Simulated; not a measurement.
The calculation used DFT PBE, scalar-relativistic, plane waves, PAW. All cells share a 420 eV cutoff and Γ-centred k meshes spaced at most about 0.3 Å⁻¹ (about 0.25 or finer for metals, 2π included). No spin polarisation.

All energies are static (0 K, no zero-point motion).

Two forms of Al₅As were relaxed alike.

A.

```xyz
6
Lattice="2.0575 -6.3387 0.0000 2.0575 6.3387 0.0000 0.0000 0.0000 3.9423" Properties=species:S:1:pos:R:3 pbc="T T T"
Al    2.0575    2.1714    0.0000
Al    2.0575   -2.1714    0.0000
Al    2.0575    0.0000    1.9712
Al    2.0575   -4.1739    1.9712
Al    2.0575    4.1739    1.9712
As    0.0000    0.0000    0.0000
```

B.

```xyz
6
Lattice="4.2569 -2.5414 0.0000 4.2569 2.5414 0.0000 -2.3311 0.0000 4.7642" Properties=species:S:1:pos:R:3 pbc="T T T"
Al    4.4895   -1.6246    2.3406
Al    3.0913    0.9397    2.3821
Al    1.6931   -1.6246    2.4236
Al    4.7390   -0.0675    4.7459
Al    1.4437   -0.0675    0.0183
As    4.2569   -0.0970    0.0000
```

Question: Which form is favoured at zero pressure, and by what margin per atom?

Answer: A is lower, by 10 meV/atom. A has Al and As ordered on fcc sites, space group Cmmm (No. 65), 17.1 Å³/atom and no gap on its mesh; B has Al and As ordered on hcp sites, space group C2 (No. 5), 17.2 Å³/atom and no gap. Counting Al atoms around As (those within 1.25 times the shortest such distance or 1.15 times the sum of covalent radii, 1.27 where that leaves under three; the shortest distance is added where it exceeds 1.18 times the sum of covalent radii), A has As 12 from 2.8 Å and B has As 12. Even the lower one lies +0.07 eV/atom against the reference forms of the elements (uncorrected), so neither is stable at this level. In A, Al on a site of symmetry m2m has 10 Al at 2.81–2.93 Å and 2 As at 2.99 Å; Al on a site of symmetry mmm has 4 As at 2.85 Å and 8 Al at 2.93–2.99 Å; As is surrounded by 12 Al at 2.85–2.99 Å; 1 more site not described. In B, Al on a site of symmetry 1 is surrounded by 10 Al at 2.80–3.06 Å, 1 As at 2.80 Å and 1 As at 3.13 Å; around Al on a site of symmetry 2 lie 2 As at 2.85 Å and 10 Al at 2.86–3.05 Å; around As lie 10 Al at 2.80–2.95 Å and 2 Al at 3.13 Å; 1 more site not described. Both come from invented guesses. The lowest form computed isn't among them: it has space group Pmm2 (No. 25), 19.3 Å³/atom and lies 95 meV/atom below the best shown.

The k mesh leaves some 4 meV/atom of noise in the energy of each metallic cell. Cells relaxed within their symmetry can be saddle points. Some structure types and database cells were kept out of the candidates from the start, so a known form may be missing.
